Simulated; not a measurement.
Input, command and steps of a relaxation.

```yaml
crystal:
  lattice:
    - [4.1443307636, 0.0, 0.0]
    - [0.0, 4.1443307636, 0.0]
    - [0.0, 0.0, 6.7963652101]
  atoms:
    - { symbol: In, position: [0.0, 0.5, 0.6576] }
    - { symbol: In, position: [0.5, 0.0, 0.3424] }
    - { symbol: Bi, position: [0.0, 0.0, 0.0] }
    - { symbol: Bi, position: [0.5, 0.5, 0.0] }
    - { symbol: O, position: [0.0, 0.5, 0.1798] }
    - { symbol: O, position: [0.5, 0.0, 0.8202] }
basis:
  ecutwfc: 420
kpoints:
  mp_grid: { grid: [4, 4, 4] }
hamiltonian:
  xc: pbe
scf:
  occupations: { method: gaussian, width: 0.1 }
  lower_state_search: "off"
output:
  forces: true
  stress: true
  eigenvalues: true
relax:
  adjacent_minimum: "off"
  f_tol: 0.04
  max_steps: 70
  cell: { stress_tol: 0.4 }
```

```bash
dft run input.yaml --threads 1 --pin off --max-ram 2560MiB --backend cpu --events-out ev --progress --plain --runs-dir out
```

These are results of DFT PBE, scalar-relativistic, plane waves, PAW, not measurements.

Of 15 frames 10 are shown, positions in Å and forces in eV/Å; the SCF threshold varies from step to step. Steps run on the plane waves of an earlier cell, with a Pulay correction in the pressure. The basis is chosen afresh for the last frame, the zero of the energies, and at times for earlier ones too; energy and pressure can step there, also at an unchanged geometry. Here that happened at step 11 (-44 meV/atom, 2.4 GPa); frames between the last choice of the basis and such a step carry an error that grows, as the cell changes, to that size. The mark taken_back stands on steps that the optimiser undid.

```xyz
6
Lattice="4.1443 0.0000 0.0000 0.0000 4.1443 0.0000 0.0000 0.0000 6.7964" Properties=species:S:1:pos:R:3:forces:R:3 pbc="T T T" step=1 free_energy_over_end_meV_per_atom=763.70 pressure_GPa=21.66
In    0.0000    2.0722    4.4693    0.0000    0.0000   -2.5474
In    2.0722    0.0000    2.3271    0.0000    0.0000    2.5474
Bi    0.0000    0.0000    0.0000    0.0000    0.0000    0.0000
Bi    2.0722    2.0722    0.0000    0.0000    0.0000    0.0000
O     0.0000    2.0722    1.2220    0.0000    0.0000    0.1114
O     2.0722    0.0000    5.5744    0.0000    0.0000   -0.1114
6
Lattice="4.5482 0.0000 0.0000 0.0000 4.5482 0.0000 0.0000 0.0000 6.7477" Properties=species:S:1:pos:R:3:forces:R:3 pbc="T T T" step=3 free_energy_over_end_meV_per_atom=296.89 pressure_GPa=0.33
In    0.0000    2.2741    4.1024    0.0000    0.0000   -0.7090
In    2.2741    0.0000    2.6453    0.0000    0.0000    0.7090
Bi    0.0000    0.0000    0.0000    0.0000    0.0000    0.0000
Bi    2.2741    2.2741    0.0000    0.0000    0.0000    0.0000
O     0.0000    2.2741    1.0411    0.0000    0.0000   -0.6911
O     2.2741    0.0000    5.7066    0.0000    0.0000    0.6911
6
Lattice="4.6686 0.0000 0.0000 0.0000 4.6686 0.0000 0.0000 0.0000 6.4156" Properties=species:S:1:pos:R:3:forces:R:3 pbc="T T T" step=4 free_energy_over_end_meV_per_atom=200.86 pressure_GPa=-1.14
In    0.0000    2.3343    3.7261    0.0000    0.0000   -0.5449
In    2.3343    0.0000    2.6895    0.0000    0.0000    0.5449
Bi    0.0000    0.0000    0.0000    0.0000    0.0000    0.0000
Bi    2.3343    2.3343    0.0000    0.0000    0.0000    0.0000
O     0.0000    2.3343    0.8653    0.0000    0.0000   -0.4330
O     2.3343    0.0000    5.5503    0.0000    0.0000    0.4330
6
Lattice="4.8658 0.0000 0.0000 0.0000 4.8658 0.0000 0.0000 0.0000 5.7434" Properties=species:S:1:pos:R:3:forces:R:3 pbc="T T T" step=6 free_energy_over_end_meV_per_atom=80.90 pressure_GPa=-3.15
In    0.0000    2.4329    3.0978    0.0000    0.0000   -0.4093
In    2.4329    0.0000    2.6457    0.0000    0.0000    0.4093
Bi    0.0000    0.0000    0.0000    0.0000    0.0000    0.0000
Bi    2.4329    2.4329    0.0000    0.0000    0.0000    0.0000
O     0.0000    2.4329    0.6167    0.0000    0.0000   -0.1294
O     2.4329    0.0000    5.1268    0.0000    0.0000    0.1294
6
Lattice="4.8537 0.0000 0.0000 0.0000 4.8537 0.0000 0.0000 0.0000 5.4323" Properties=species:S:1:pos:R:3:forces:R:3 pbc="T T T" step=7 free_energy_over_end_meV_per_atom=60.93 pressure_GPa=1.25
In    0.0000    2.4269    2.7741    0.0000    0.0000    0.3453
In    2.4269    0.0000    2.6582    0.0000    0.0000   -0.3453
Bi    0.0000    0.0000    0.0000    0.0000    0.0000    0.0000
Bi    2.4269    2.4269    0.0000    0.0000    0.0000    0.0000
O     0.0000    2.4269    0.5407    0.0000    0.0000   -0.2994
O     2.4269    0.0000    4.8916    0.0000    0.0000    0.2994
6
Lattice="4.8732 0.0000 0.0000 0.0000 4.8732 0.0000 0.0000 0.0000 5.4741" Properties=species:S:1:pos:R:3:forces:R:3 pbc="T T T" step=9 free_energy_over_end_meV_per_atom=56.68 pressure_GPa=-0.20 taken_back
In    0.0000    2.4366    2.8130    0.0000    0.0000   -0.0334
In    2.4366    0.0000    2.6612    0.0000    0.0000    0.0334
Bi    0.0000    0.0000    0.0000    0.0000    0.0000    0.0000
Bi    2.4366    2.4366    0.0000    0.0000    0.0000    0.0000
O     0.0000    2.4366    0.4640    0.0000    0.0000    0.0759
O     2.4366    0.0000    5.0101    0.0000    0.0000   -0.0759
6
Lattice="4.8466 0.0000 0.0000 0.0000 4.8466 0.0000 0.0000 0.0000 5.5583" Properties=species:S:1:pos:R:3:forces:R:3 pbc="T T T" step=10 free_energy_over_end_meV_per_atom=55.51 pressure_GPa=0.08
In    0.0000    2.4233    2.8528    0.0000    0.0000    0.0028
In    2.4233    0.0000    2.7055    0.0000    0.0000   -0.0028
Bi    0.0000    0.0000    0.0000    0.0000    0.0000    0.0000
Bi    2.4233    2.4233    0.0000    0.0000    0.0000    0.0000
O     0.0000    2.4233    0.5147    0.0000    0.0000   -0.0229
O     2.4233    0.0000    5.0436    0.0000    0.0000    0.0229
6
Lattice="4.9129 0.0000 0.0000 0.0000 4.9129 0.0000 0.0000 0.0000 5.4848" Properties=species:S:1:pos:R:3:forces:R:3 pbc="T T T" step=12 free_energy_over_end_meV_per_atom=2.33 pressure_GPa=1.09
In    0.0000    2.4564    2.8119    0.0000    0.0000   -0.0280
In    2.4564    0.0000    2.6729    0.0000    0.0000    0.0280
Bi    0.0000    0.0000    0.0000    0.0000    0.0000    0.0000
Bi    2.4564    2.4564    0.0000    0.0000    0.0000    0.0000
O     0.0000    2.4564    0.4757    0.0000    0.0000    0.0288
O     2.4564    0.0000    5.0091    0.0000    0.0000   -0.0288
6
Lattice="5.0683 0.0000 0.0000 0.0000 5.0683 0.0000 0.0000 0.0000 5.3860" Properties=species:S:1:pos:R:3:forces:R:3 pbc="T T T" step=13 free_energy_over_end_meV_per_atom=11.71 pressure_GPa=-1.88 taken_back
In    0.0000    2.5341    2.7341    0.0000    0.0000   -0.0436
In    2.5341    0.0000    2.6519    0.0000    0.0000    0.0436
Bi    0.0000    0.0000    0.0000    0.0000    0.0000    0.0000
Bi    2.5341    2.5341    0.0000    0.0000    0.0000    0.0000
O     0.0000    2.5341    0.4141    0.0000    0.0000    0.0711
O     2.5341    0.0000    4.9720    0.0000    0.0000   -0.0711
6
Lattice="4.9558 0.0000 0.0000 0.0000 4.9558 0.0000 0.0000 0.0000 5.4815" Properties=species:S:1:pos:R:3:forces:R:3 pbc="T T T" step=15 free_energy_over_end_meV_per_atom=0.00 pressure_GPa=-0.02
In    0.0000    2.4779    2.7958    0.0000    0.0000   -0.0038
In    2.4779    0.0000    2.6858    0.0000    0.0000    0.0038
Bi    0.0000    0.0000    0.0000    0.0000    0.0000    0.0000
Bi    2.4779    2.4779    0.0000    0.0000    0.0000    0.0000
O     0.0000    2.4779    0.4722    0.0000    0.0000   -0.0068
O     2.4779    0.0000    5.0094    0.0000    0.0000    0.0068
```

The start puts this composition into another compound's structure type, which needn't suit it. At the end the space group is P4/nmm (tolerance 0.05 Å).

Time: 52 s on 1 thread of Intel(R) Xeon(R) 6975P-C (Granite Rapids) (shared host), peak memory 0.51 GiB.

The k mesh is coarse. Spin–orbit coupling is left out, which can shift energies with elements as heavy as these.